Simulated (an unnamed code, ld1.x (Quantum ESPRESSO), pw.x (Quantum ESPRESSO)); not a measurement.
# From atom to crystal: PAW potential for Ru

ld1.x (Quantum ESPRESSO) 7.5 input, shortened:

```
&input
   title='Ru', zed=44., rel=1, dft='PBE', iswitch=3,
   config='[Kr] 4d7 5s0.5 5p0'
 /
 &inputp
   pseudotype=3, lpaw=.true., tm=.true., lloc=-1, rcloc=2.55,
   nlcc=.false.,
   which_augfun='PSQ', rmatch_augfun=1.55
 /
6
5S  1  0   0.50   0.00  2.20  2.68  0.0
5S  1  0   0.00  -0.05  2.20  2.68  0.0
5P  2  1   0.00   0.00  2.75  3.30  0.0
5P  2  1   0.00   0.80  2.75  3.30  0.0
4D  3  2   7.00   0.00  1.40  1.75  0.0
4D  3  2   0.00   2.35  1.40  1.75  0.0
 &test
   configts(1)='4d7 5s0.5 5p0'
 /
```

Atomic tests: cutoffs needed: 35 Ry and 55 Ry (the cutoffs (Ry, on a coarse ladder) from which the occupation-weighted sum of valence levels, in a spherical-Bessel basis at the reference potential, stays within 10 and 1 mRy of its value at 400 Ry); ghost test: no extra level below or beside the all-electron valence levels (s, p, d, f tested) (spherical-Bessel basis up to 400 Ry, 20 bohr box); largest excitation error: -372 meV (all-electron minus pseudo) for 4d5 5s0 5p0, out of 7 test configurations.

Crystal test: fcc Ru in pw.x 7.5, no spin, 15³ k-points, Fermi–Dirac smearing 0.01 Ry, cutoffs 70/560 Ry. The reference is all-electron LAPW (unnamed code) with the same functional, mesh and smearing; V0 and B0 come from Birch–Murnaghan fits to the pressures at five volumes. Errors are pseudo minus all-electron; Δ is the rms difference of the E(V) curves that follow from these fits, minima aligned, over ±6 % about the mean V0. Mesh and smearing are coarse, so the numbers serve the comparison and aren't converged zero-temperature values; the lattice is a test structure that the element need not adopt.

| V (Å³/atom) | P all-electron (GPa) | P pseudo (GPa) |
| --- | --- | --- |
| 13.123 | 18.67 | 24.58 |
| 13.469 | 9.10 | 13.77 |
| 13.814 | 0.83 | 4.49 |
| 14.159 | -6.32 | -3.49 |
| 14.505 | -12.49 | -10.32 |

All-electron: a0 = 3.812 Å (V0 = 13.85 Å³/atom), B0 = 303.1 GPa.

Pseudopotential: mean pressure error (GPa): +3.85; a0 (Å): 3.826; a0 error (%): +0.36; B0 error (%): +5.8; Δ (meV/atom): 10.8. The largest radius (3.30 bohr) exceeds half the bond length (2.54 bohr), so the spheres overlap, which is one possible source of error among others.

**Question.** At the middle volume, how do free energy and pressure move when the wave cutoff is lowered (ecutrho held at 560 Ry)?

**Answer.**

```
cutoff (Ry)  shift of F (meV/atom)  shift of P (GPa)
         32                 +111.3             -7.77
         42                  +43.7             -0.25
         56                   +4.3             -0.55
```

The run at the middle volume (120 k-points, 11 iterations) took about 27 s on one core of a shared host (Neoverse-V1, 32 threads, 247 GiB, load 11).
